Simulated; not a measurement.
# A defect in a wire: Ta wire along [110], 4 atoms a period, NO placed on top of one Ta, part 2 of 5

Wanted: the relaxed defect and the transmission past it, beside the channels of the perfect wire.

DFT PBE, plane waves, PAW; relaxation of a wire's period (the session's first sound run).

So far. Step 2 (The relaxed wire): The cell's length comes to 3.156 Å with spin left out. That is -33 % against the start, more than a small adjustment. 4 contacts a cell pass between under 1.1 and over 1.27 times the sum of covalent radii, so the wire has rearranged from the shape that names it.

### 3. The wire at its relaxed period

This step: DFT PBE, plane waves, PAW; channels and complex bands of a perfect wire.

At the relaxed period the Bloch states of the perfect wire are found at each energy: those that move forward count the open channels, and those that decay describe how a disturbance dies away inside the wire itself. An energy step of 0.035 eV is under the 0.039 eV that the program asks for its thermal average at 300 K.

Input file input.yaml:

```yaml
crystal:
  lattice:
    - [8.46, 0.0, 0.0]
    - [0.0, 9.148, 0.0]
    - [0.0, 0.0, 3.1559949191]
  atoms:
    - { symbol: Ta, position: [0.374745316, 0.384382778, 0.0] }
    - { symbol: Ta, position: [0.374745316, 0.615572897, 0.5] }
    - { symbol: Ta, position: [0.625254684, 0.384382778, 0.5] }
    - { symbol: Ta, position: [0.625254684, 0.615572897, 0.0] }
kpoints:
  mp_grid: { grid: [1, 1, 26] }
scf:
  occupations: { method: fermi_dirac, width: 0.05 }
hamiltonian:
  xc: pbe
output:
  transmission:
    e_range: [-1.26, 1.26]
    de: 0.035
    kmesh: [1, 1]
    reduced_basis: true
    leads: [[0, 0]]
basis:
  ecutwfc: "350 eV"
```

Launch:

```sh
> dft run input.yaml --threads 4 --pin off --max-ram 16384MiB --backend cpu --events-out ev --progress --plain --runs-dir out
```

Numbers of over 12 decimals in the logs are rounded to 6 here.

The log of the run:

```text
Warning: basis.ecutwfc = 350 eV is below the records' recommended 420 eV, and the density's cutoff is lower with it unless basis.ecutrho_ratio is high enough to keep the records' density cutoff: compare with a run at a higher cutoff
[...]
Crystal: 4 atoms, lattice volume = 244.249 Å³
Basis set: ecut = 350 eV, 3615 PW (Γ)
Bands: 32, of which v1, the nominal top of the filled ones, is band 26 counted from 1 (25 counted from 0)
Symmetry: 8 space group operations
[...]
k-points: 14 of 26
[...]
SCF iter   1: F=—  HF=-39721.062027 eV  |F-HF|=—  |Δ(HF+E_count)|=         —  Δρ=6.03e-3  dr2=2.48e-1  ethr=1.77e-3  ⟨swp⟩=7.6  Hψ=2029  notcnv=0
[...]
SCF iter   8: F=-39721.040900 eV  HF=-39721.040900 eV  |F-HF|=7.72e-8  |Δ(HF+E_count)|=   6.29e-7  Δρ=4.62e-6  dr2=6.32e-8  ethr=1.92e-10  ⟨swp⟩=3.9  Hψ=1741  notcnv=0
SCF 1 converged in 8 iterations: F = -39721.040900 eV  dr2 = 6.32e-8
[...]
transmission: 4 of 24 steps passed
transmission: 8 of 24 steps passed
[...]
transmission: 24 of 24 steps passed
SCF converged after 8 iterations
Free energy (F): -39721.040900 eV
[...]
Internal energy: -39721.000926 eV  (E = F + TS)
E sigma→0 (E₀):  -39721.020913 eV
Entropy (-TS):   -0.039974 eV (-9.993 meV/atom)
Fermi energy:    3.619582 eV
[...]
--- Band table (eV; the first three rows and the last of 14) ---
  k-point 0: bands = [... 22 lower, 2.6548, 2.8120, 3.1981, 3.3836, 3.5726, 4.0318, 4.2602, 4.3876, ... 2 higher]
  k-point 1: bands = [... 22 lower, 2.6130, 2.7613, 3.2154, 3.3378, 3.6895, 4.0523, 4.2544, 4.3837, ... 2 higher]
  k-point 2: bands = [... 22 lower, 2.5009, 2.6287, 3.2140, 3.2668, 3.9588, 4.1124, 4.2526, 4.3861, ... 2 higher]
  k-point 13: bands = [... 22 lower, 2.2715, 2.2715, 3.0302, 3.0302, 4.3564, 4.3564, 5.3005, 5.3005, ... 2 higher]
--- Transmission ---
  basis      : 559 plane waves across, 4 finite elements along
  points     : 1, standing for a mesh of 1 x 1
  filling    : by the input's occupations and mesh, since the crystals that have channels conduct as metals do. If one of these is a semiconductor, that mesh has misplaced its level
  energies   : 73 from -1.260000 to 1.260000 eV about the Fermi level, 0.035000 eV apart; the leads are filled to 0.000000 eV, and channels, transmission and decay are at 0.000000 eV
  crystal 0  : Ta4, at the sites [0, 0], period 3.1560 Å: whole cells are its period
    offset         : up to 0.0000 Å between an atom of the period and one for which it stands
    filled         : 13.9 meV under the level at which it is neutral
    channels       : 3.000000e0 a spin
    conductance    : 3.1436e14 S/m² at 300 K; may be off by some 0.1 % by where its bands' edges are placed, 6.1 % from the distance to neutral
```

Wall time 65 s (4 threads of Arm Neoverse V1, shared host); peak memory 1 GiB; 3.9 min of CPU time.

This step gave:

```yaml
energy_at_zero_smearing: -39721.0209 eV
channels_at_the_energy_nearest_the_fermi_level_one_spin: 3
conductance_of_the_lead_as_this_run_defines_it: 3.140 G₀
band_gap: 0 eV
```

The open channels of the lead, one spin by energy, zero at the Fermi level:

energy (eV), open channels of the lead, one spin and a bar from the least value:
```
    -1.26       7.00 #########################
    -1.19       7.00 #########################
    -1.12       6.00 ####################
    -1.05       6.00 ####################
    -0.98       6.00 ####################
    -0.91       5.00 ###############
    -0.84       5.00 ###############
    -0.77       4.00 ##########
    -0.70       4.00 ##########
    -0.63       4.00 ##########
    -0.59       4.00 ##########
    -0.53       4.00 ##########
    -0.46       4.00 ##########
    -0.39       5.00 ###############
    -0.32       3.00 #####
    -0.24       3.00 #####
    -0.17       2.00 
    -0.10       2.00 
    -0.04       3.00 #####
     0.00       3.00 #####
     0.04       3.00 #####
     0.10       5.00 ###############
     0.17       5.00 ###############
     0.24       5.00 ###############
     0.32       5.00 ###############
     0.39       5.00 ###############
     0.46       6.00 ####################
     0.53       6.00 ####################
     0.59       6.00 ####################
     0.63       8.00 ##############################
     0.70       7.00 #########################
     0.77       4.00 ##########
     0.84       2.00 
     0.91       6.00 ####################
     0.98       6.00 ####################
     1.05       6.00 ####################
     1.12       6.00 ####################
     1.19       6.00 ####################
     1.26       6.00 ####################
```

The slowest values at each energy, most degenerate partners merged, listed up to 1.5 1/Å. Table of Im kz of the slowest decaying states by energy, zero at the Fermi level:

| energy (eV) | decay 1 (Å⁻¹) | decay 2 (Å⁻¹) | decay 3 (Å⁻¹) | decay 4 (Å⁻¹) |
| --- | --- | --- | --- | --- |
| -1.26 | 0.161 | 0.162 | 0.518 | 0.525 |
| -1.16 | 0.174 | 0.175 | 0.485 | 0.522 |
| -1.05 | 0.0618 | 0.182 | 0.182 | 0.450 |
| -0.94 | 0.0516 | 0.0875 | 0.186 | 0.186 |
| -0.84 | 0.102 | 0.125 | 0.186 | 0.187 |
| -0.77 | 0.0638 | 0.108 | 0.152 | 0.185 |
| -0.67 | 0.113 | 0.119 | 0.181 | 0.181 |
| -0.56 | 0.113 | 0.150 | 0.174 | 0.176 |
| -0.46 | 0.106 | 0.109 | 0.165 | 0.167 |
| -0.35 | 0.0370 | 0.101 | 0.152 | 0.155 |
| -0.24 | 0.0865 | 0.0869 | 0.135 | 0.140 |
| -0.14 | 0.0624 | 0.106 | 0.111 | 0.116 |
| -0.04 | 0.0731 | 0.0867 | 0.137 | 0.149 |
| 0.00 | 0.0529 | 0.0717 | 0.143 | 0.160 |
| 0.04 | 0.0112 | 0.0515 | 0.149 | 0.169 |
| 0.14 | 0.0606 | 0.164 | 0.193 | 0.207 |
| 0.24 | 0.0771 | 0.177 | 0.203 | 0.211 |
| 0.35 | 0.0789 | 0.131 | 0.188 | 0.197 |
| 0.46 | 0.0690 | 0.187 | 0.198 | 0.237 |
| 0.56 | 0.0415 | 0.176 | 0.177 | 0.207 |
| 0.67 | 0.0842 | 0.106 | 0.188 | 0.214 |
| 0.77 | 0.0336 | 0.0392 | 0.0468 | 0.0849 |
| 0.84 | 0.0107 | 0.0481 | 0.0592 | 0.0807 |
| 0.94 | 0.111 | 0.169 | 0.184 | 0.230 |
| 1.05 | 0.133 | 0.180 | 0.184 | 0.217 |
| 1.16 | 0.149 | 0.177 | 0.181 | 0.224 |
| 1.26 | 0.162 | 0.163 | 0.173 | 0.232 |

By hand: the program gives 3.1436 × 10^14 S/m² over the cell's cross-section of 77.39 Å² = 7.739 × 10^-19 m², so one cell conducts 2.433 × 10^-4 S. Divided by G0 = 2e²/h = 7.748 × 10^-5 S this is 3.14 G0, a resistance of 4.11 kΩ.

At the computed energy nearest the Fermi level there are 3 channels a spin, and the thermal average gives 3.14 G₀.

(Continued in part 3 of 5.)

[Logs are printed without paths, hosts, clocks, repeated set-up lines and the standing remarks that a program may print on its own settings, such as how far it seeks lower states.]

[Hosts, paths, dates, database ids (printed as entryN), source tags and the programs' standing remarks are cut or masked in the printed files.]
